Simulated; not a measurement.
# SnSe$_{2}$: a prediction, then the measurements

These are results of an electronic-structure code, DFT PBE, scalar-relativistic, plane waves, PAW, not measurements.

Settings: cutoff 420 eV, Γ-centred mesh 12×12×4 on the computed 3-atom cell, Gaussian smearing of 0.02 eV; no spin polarisation.

Relaxed structure:

```cif
data_structure
_symmetry_space_group_name_H-M 'P 1'
_symmetry_Int_Tables_number 1
_cell_length_a 3.8718
_cell_length_b 3.8718
_cell_length_c 6.9859
_cell_angle_alpha 90.000
_cell_angle_beta 90.000
_cell_angle_gamma 120.000
_cell_volume 90.69
loop_
_atom_site_label
_atom_site_type_symbol
_atom_site_fract_x
_atom_site_fract_y
_atom_site_fract_z
_atom_site_occupancy
Sn1 Sn 0.00000 0.00000 0.00000 1
Se1 Se 0.33333 0.66667 0.22822 1
Se2 Se 0.66667 0.33333 0.77178 1
```

| Quantity | Value |
| --- | --- |
| Space group | P-3m1 (No. 164) |
| Volume per atom | 30.23 Å³ |
| Formation energy from the elements' standard states (uncorrected) | -0.342 eV/atom |
| Kohn–Sham band gap | 0.69 eV, indirect from (0.000, 0.138, -0.146) to L |
| Orbital (Löwdin) character of the top 1 eV of the valence band | Se 4p 95 % |
| Orbital (Löwdin) character of the lowest 1 eV of the conduction band | Se 4p 62 %, Sn 5s 31 % |
| Electron masses at the edge by direction of the standard setting (m_e; one valley, along these axes only; no spin-orbit coupling) | x: 0.21; y: 0.64; z: 7.0 |
| Hole masses at the edge by direction of the standard setting (m_e; one valley, along these axes only; no spin-orbit coupling) | x: 0.19; y: 1.5; z: 5.6 |
| Electronic dielectric constant xx, yy, zz (independent particles) | 10.7, 10.7, 8.3 |
| Bader charge by site (e) | Sn (1 in the cell) 1.24, Se (2 in the cell) -0.62 |

The cell holds layers, chains or molecules and no dispersion correction was added, so their binding is poorly described.

**Against measurements.**

Against the measured lattice constant a of SnSe2, 3.811 Å (a printed reference work (data compilation)), the calculated 3.872 Å is off by +1.6 %. Against the measured lattice constant c of SnSe2, 6.137 Å (a printed reference work (data compilation)), the calculated 6.986 Å is off by +13.8 %. The calculation is for 0 K without zero-point motion.

The cell was reached from a generator's guess, though it ends in a space group that the part of the Crystallography Open Database at hand lists for this formula. Kohn–Sham gaps at this level usually fall short of measured ones. Löwdin shares on free-atom orbitals overweight diffuse shells in the empty bands.

Timing: 4 of the runs behind this (inputs of 3 atoms) took 2.8 to 84 s of wall time each, on one thread of AMD EPYC 9R45 (Zen 5). For example: PBE cell relaxation (2 runs), 2.8 to 29 s each; PBE single point, 26 s. Launch command: `dft run input.yaml --threads 1 --pin off --max-ram 2560MiB --backend cpu --events-out ev --progress --plain --runs-dir out`. Each time covers all that its run computed. The hosts were shared, and the program was a development build.
